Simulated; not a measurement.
**LuN from a semilocal functional to hybrids**

```
CELL_PARAMETERS angstrom
0.00000 2.38300 2.38300
2.38300 0.00000 2.38300
2.38300 2.38300 0.00000
ATOMIC_POSITIONS crystal
Lu 0.50000 0.50000 0.50000
N 0.00000 0.00000 0.00000
```

All runs: unnamed code, plane waves and PAW, scalar-relativistic (no spin–orbit coupling), 6×6×6 k-mesh, Gaussian smearing of 0.05 eV, no spin polarisation. Semilocal reference PBE: gap zero (metallic on this mesh), pressure -0.6 GPa. The hybrids carry no U.

Task: Order these functionals by the gap that they give, smallest first.
A. r2SCAN0-type hybrid with an exact-exchange fraction of 0.15
B. HSE06-type hybrid with an exact-exchange fraction of 0.4
C. CAM-B3LYP
D. HSE06

Result: D (0.91 eV), A (1.21 eV), B (1.57 eV), C (3.64 eV).

Task: What are the full results?

Result: 
```tsv
functional	gap	pressure (GPa)	cutoff (eV)	core-seconds
HSE06	0.91 eV	-0.9	420	30
r2SCAN0-type hybrid with an exact-exchange fraction of 0.15	1.21 eV	-2.5	500	37
HSE06-type hybrid with an exact-exchange fraction of 0.4	1.57 eV	-1.6	420	31
CAM-B3LYP	3.64 eV	0.6	420	37
```

On shared hosts the hybrid runs at the reference's cutoff took roughly 27 to 33 times the core time of the semilocal one on the same mesh, with some more bands.

Caveats: core times come from shared hosts and scatter; functionals with much or all of the long-range exchange (Hartree–Fock, LC-wPBE, CAM-B3LYP) overshoot the gaps of most solids, bar the widest; gaps are read on a coarse mesh; stress loosely converged.

LuN is metallic in PBE, but every hybrid opens a gap, from 0.91 eV in HSE06 to 3.64 eV in CAM-B3LYP. The metallic result conflicts with the semiconducting character expected of this nitride and probably reflects the usual semilocal underestimate of the gap. In the ionic picture, Lu(III) has a filled 4f shell, and the gap separates mainly N 2p valence states from Lu 5d conduction states. Nonlocal exchange lowers the occupied states relative to the empty ones, which explains the widening between the two HSE-type hybrids as their exact-exchange fraction rises.

That fraction alone does not order the whole set. The r2SCAN0-type hybrid gives a larger gap than HSE06, possibly because of its unscreened exchange, its meta-GGA part, or both. The large CAM-B3LYP gap fits with strong long-range exchange that the crystal's dielectric screening would otherwise weaken. Because the geometry is fixed, the spread is electronic rather than structural. The gap values alone do not establish whether the gap is direct or indirect.

Hardware used for the timed runs behind this: 4 threads of Arm Neoverse V2. The machines were shared with other jobs. The program was a development build.
